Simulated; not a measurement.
Method: DFT PBE, scalar-relativistic, plane waves, PAW. All cells share a 420 eV cutoff and Γ-centred k meshes spaced at most about 0.3 Å⁻¹ (about 0.25 or finer for metals, 2π included). No spin polarisation.

All energies are static (0 K, no zero-point motion).

Compare these two cells of ZrSc3F2, each relaxed at this level.

1.

```cif
data_structure
_symmetry_space_group_name_H-M 'P4mm'
_symmetry_Int_Tables_number 99
_cell_length_a 3.7004
_cell_length_b 3.7004
_cell_length_c 8.0179
_cell_angle_alpha 90.000
_cell_angle_beta 90.000
_cell_angle_gamma 90.000
_cell_volume 109.79
loop_
_atom_site_label
_atom_site_type_symbol
_atom_site_symmetry_multiplicity
_atom_site_Wyckoff_symbol
_atom_site_fract_x
_atom_site_fract_y
_atom_site_fract_z
_atom_site_occupancy
Zr1 Zr 1 a 0.00000 0.00000 0.01783 1
Sc1 Sc 1 b 0.50000 0.50000 0.16982 1
Sc2 Sc 1 a 0.00000 0.00000 0.42119 1
Sc3 Sc 1 b 0.50000 0.50000 0.76905 1
F1 F 2 c 0.50000 0.00000 0.58620 1
```

2.

```cif
data_structure
_symmetry_space_group_name_H-M 'Pmmm'
_symmetry_Int_Tables_number 47
_cell_length_a 2.9699
_cell_length_b 5.2618
_cell_length_c 8.2488
_cell_angle_alpha 90.000
_cell_angle_beta 90.000
_cell_angle_gamma 90.000
_cell_volume 128.91
loop_
_atom_site_label
_atom_site_type_symbol
_atom_site_symmetry_multiplicity
_atom_site_Wyckoff_symbol
_atom_site_fract_x
_atom_site_fract_y
_atom_site_fract_z
_atom_site_occupancy
Zr1 Zr 1 b 0.50000 0.00000 0.00000 1
Sc1 Sc 2 q 0.00000 0.00000 0.32576 1
Sc2 Sc 1 e 0.00000 0.50000 0.00000 1
F1 F 2 p 0.50000 0.77990 0.50000 1
```

Question: Which form is favoured at zero pressure, and by what margin per atom?

Answer: Cell 1 is lower, by 0.31 eV/atom. Cell 1 has space group P4mm (No. 99), 18.3 Å³/atom and no gap on its mesh; cell 2 has space group Pmmm (No. 47), 21.5 Å³/atom and no gap. Counting F atoms around Sc and Zr (those within 1.25 times the shortest such distance or 1.15 times the sum of covalent radii, 1.27 where that leaves under three; a plus sign parts nearer from farther groups; the shortest distance is added where it exceeds 1.18 times the sum of covalent radii; a slash parts the counts of unlike sites), cell 1 has Zr 4 from 3.9 Å, Sc 4/4 from 3.8 Å and cell 2 has Zr 4+8 from 4.3 Å, Sc 4/8 from 4.6 Å. The denser one is the lower, and pressure would at first widen the difference. Both come from invented guesses.

In P4mm, Pmmm an odd number of electrons in the primitive cell allows no gap without spin; a larger cell or a magnetic state could open one. A magnetic state wasn't ruled out in cells without spin, among them P4mm, Pmmm. Cells relaxed within their symmetry can be saddle points.
